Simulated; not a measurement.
## Structures of Ba3Ge: which is lowest?

Plane-wave DFT with scalar-relativistic PAW potentials, cutoff 420 eV, Γ-centred meshes chosen by cell and gap, Gaussian smearing with energies taken to zero width. Every cell was relaxed (cell and atoms) in a run of its own, within the symmetry of its start. Functional: PBE.

Relaxed structures (starts from databases or built by putting these elements on another compound's sites):
A. Pm-3m, 4 atoms in the computed cell, a = 5.431 Å; sites (symmetry × multiplicity) Ba 4/mm.m × 3, Ge m-3m × 1; start: built
B. Pm-3n, 8 atoms in the computed cell, a = 6.833 Å; sites (symmetry × multiplicity) Ba -4m.2 × 6, Ge m-3. × 2; start: built
C. Fm-3m, 4 atoms in the computed cell, a = 8.603 Å; sites (symmetry × multiplicity) Ba -43m × 8 + m-3m × 4, Ge m-3m × 4; start: built

Problem. Rank them by energy. Could pressure change the order?

Solution.
| structure | group | E − E(lowest) (meV/atom) | V (Å³/atom) | gap on mesh (eV) |
| --- | --- | --- | --- | --- |
| A | Pm-3m | 0.0 | 40.06 | 0.00 |
| B | Pm-3n | 105 | 39.87 | 0.00 |
| C | Fm-3m | 151 | 39.79 | 0.00 |

A is lowest, 105 meV/atom under B. The two lowest differ in volume by under 3 %, too little for a first-order estimate of what pressure does to that pair (other pairs aren't weighed here); with rigid cells even 3 % in favour of the higher one would need about 14 GPa. Other structures may lie lower than all of these, and vibrations aren't counted.

Spin-orbit coupling is left out, which matters for the bands of heavy elements.

Time and hardware: 3 timed runs behind this (PBE cell relaxation; inputs of 4 to 8 atoms) took 48 s to 1.7 min of wall time each, on one thread of Arm Neoverse N1. Launch command: `dft run input.yaml --threads 1 --pin off --max-ram 2560MiB --backend cpu --events-out ev --progress --plain --runs-dir out`. The hosts were shared, and the program was a development build.
